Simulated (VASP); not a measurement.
# MgTe in VASP 6.6.1, single-point calculation

INCAR

```
SIGMA = 0.02
LCHARG = .FALSE.
PREC = Accurate
LREAL = .FALSE.
ENCUT = 520
NBANDS = 11
LASPH = .TRUE.
GGA = PE
NSW = 0
IVDW = 21
ISIF = 2
NELM = 120
LWAVE = .FALSE.
IBRION = -1
EDIFF = 1E-7
ISMEAR = -1
```

KPOINTS

```
KPOINTS created by Atomic Simulation Environment
0
Gamma
8 8 8
0 0 0
```

POSCAR

```
Mg Te
 1.0000000000000000
     0.0000000000000000    3.2331115452892232    3.2331115452892232
     3.2331115452892232    0.0000000000000000    3.2331115452892232
     3.2331115452892232    3.2331115452892232    0.0000000000000000
 Mg  Te
   1   1
Cartesian
  0.0000000000000000  0.0000000000000000 -0.0000000000000000
  1.6165557726446114  1.6165557726446114  1.6165557726446114
```

The recommended PBE PAW datasets give the neutral cell 8 valence electrons.

Command

```
mpirun -np 1 vasp_std
```

Problem. Predict the outcome of this run.

Solution. It converged. Results: gap between bands v and c on the k mesh 2.41 eV; least direct gap on the k mesh 2.41 eV; pressure 0.2 GPa. Band v is the last that the valence electrons fill when counted band by band, and c is the next.

OSZICAR

```
N       E                     dE             d eps       ncg     rms          rms(c)
DAV:   1     0.225403868469E+02    0.22540E+02   -0.29582E+03   638   0.539E+02
DAV:   2    -0.500428403195E+01   -0.27545E+02   -0.26349E+02   782   0.824E+01
DAV:   3    -0.657033913967E+01   -0.15661E+01   -0.15633E+01   789   0.213E+01
DAV:   4    -0.659453356853E+01   -0.24194E-01   -0.24193E-01   799   0.314E+00
DAV:   5    -0.659498653178E+01   -0.45296E-03   -0.45296E-03   768   0.400E-01    0.284E+00
DAV:   6    -0.642203556729E+01    0.17295E+00   -0.31032E-01   692   0.190E+00    0.185E+00
DAV:   7    -0.639756272466E+01    0.24473E-01   -0.19800E-01   730   0.162E+00    0.949E-01
DAV:   8    -0.640111628332E+01   -0.35536E-02   -0.11777E-02   680   0.513E-01    0.197E-01
DAV:   9    -0.640099776471E+01    0.11852E-03   -0.47733E-04   770   0.109E-01    0.841E-02
DAV:  10    -0.640115190687E+01   -0.15414E-03   -0.30848E-04   695   0.814E-02    0.447E-02
DAV:  11    -0.640114139691E+01    0.10510E-04   -0.33093E-05   757   0.207E-02    0.657E-03
DAV:  12    -0.640114322865E+01   -0.18317E-05   -0.63964E-06   719   0.108E-02    0.712E-03
DAV:  13    -0.640114336283E+01   -0.13418E-06   -0.73093E-07   773   0.365E-03    0.183E-03
DAV:  14    -0.640114334115E+01    0.21679E-07   -0.42091E-08   713   0.107E-03
   1 F= -.66415592E+01 E0= -.66415592E+01  d E =-.795063E-11
```

On sound settings PBE gives a gap of 2.41 eV on its mesh and a pressure of 0.7 GPa for the intended cell.

The VASP run behind this (2 atoms in its input) needed 98 s of wall time on one MPI rank of Intel Xeon Platinum 8488C. The host was shared with other jobs, which can slow a run.
